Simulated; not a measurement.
Ordered cells of Ga(P,As) on the zincblende lattice and the end members GaP and GaAs in the same lattice type (20.24 and 22.74 Å³ an atom), all relaxed with r2SCAN; x is the share of As. All cells are spin-unpolarised, without nuclear motion, and some may be hypothetical.

Ga4AsP3 (I-42m, 8 atoms):
Space group I-42m (No. 121). a = 5.504 Å, b = 5.504 Å, c = 11.006 Å, α = 90.00°, β = 90.00°, γ = 90.00°
```tsv
atom	site	symmetry	x	y	z
P	4d	-4..	0.5000	0.0000	0.2500
Ga	8i	..m	0.2560	0.7440	0.1271
P	2b	-42m	0.5000	0.5000	0.0000
As	2a	-42m	0.0000	0.0000	0.0000
```

Ga3AsP2 (P3m1, 6 atoms):
Space group P3m1 (No. 156). a = 3.906 Å, b = 3.906 Å, c = 9.562 Å, α = 90.00°, β = 90.00°, γ = 120.00°

| atom | site | symmetry | x | y | z |
| --- | --- | --- | --- | --- | --- |
| P | 1a | 3m. | 0.0000 | 0.0000 | 0.0031 |
| P | 1b | 3m. | 0.3333 | 0.6667 | 0.3305 |
| As | 1c | 3m. | 0.6667 | 0.3333 | 0.6663 |
| Ga | 1b | 3m. | 0.3333 | 0.6667 | 0.0832 |
| Ga | 1c | 3m. | 0.6667 | 0.3333 | 0.4103 |
| Ga | 1a | 3m. | 0.0000 | 0.0000 | 0.7565 |

Ga2AsP (P-4m2, 4 atoms):
Space group P-4m2 (No. 115). a = 3.931 Å, b = 3.931 Å, c = 5.553 Å, α = 90.00°, β = 90.00°, γ = 90.00°

| atom | site | symmetry | x | y | z |
| --- | --- | --- | --- | --- | --- |
| P | 1a | -4m2 | 0.0000 | 0.0000 | 0.0000 |
| Ga | 2g | 2mm. | 0.0000 | 0.5000 | 0.7585 |
| As | 1c | -4m2 | 0.5000 | 0.5000 | 0.5000 |

Ga4As3P (Amm2, 8 atoms):
Space group Amm2 (No. 38). a = 3.970 Å, b = 7.938 Å, c = 11.216 Å, α = 90.00°, β = 90.00°, γ = 90.00°
```tsv
atom	site	symmetry	x	y	z
P	2a	mm2	0.0000	0.5000	0.5000
As	4e	m..	0.5000	0.7498	0.2500
As	2a	mm2	0.0000	0.5000	0.0002
Ga	2b	mm2	0.5000	0.5000	0.3795
Ga	4d	m..	0.0000	0.7550	0.1228
Ga	2b	mm2	0.5000	0.5000	0.8748
```

Problem. How far does each cell lie from the end members in energy and in volume?

Solution.

| cell | x | energy above the end members (meV/atom) | volume against the straight line (%) |
| --- | --- | --- | --- |
| Ga4AsP3 (I-42m, 8 atoms) | 0.250 | +3 | -0.1 |
| Ga3AsP2 (P3m1, 6 atoms) | 0.333 | +7 | -0.1 |
| Ga2AsP (P-4m2, 4 atoms) | 0.500 | +10 | -0.2 |
| Ga4As3P (Amm2, 8 atoms) | 0.750 | +8 | -0.1 |

The energies are static r2SCAN values for these orderings, counted from the weighted end members.

Run times: 26 timed runs behind this (inputs of 2 to 8 atoms) needed 1.1 to 84 s of wall time each (median 14 s), on 2 to 4 threads of various Arm Neoverse and Intel Xeon processors. Of these: r2SCAN single point (6 runs), 1.5 to 27 s each; r2SCAN relaxation (6 runs), 4.4 to 84 s each. Launch command of the longest: `dft run input.yaml --threads 2 --pin off --max-ram 2211MiB --backend cpu --events-out ev --progress --plain --runs-dir out`. This isn't a like-for-like benchmark. The hosts were shared, and the program was a development build.
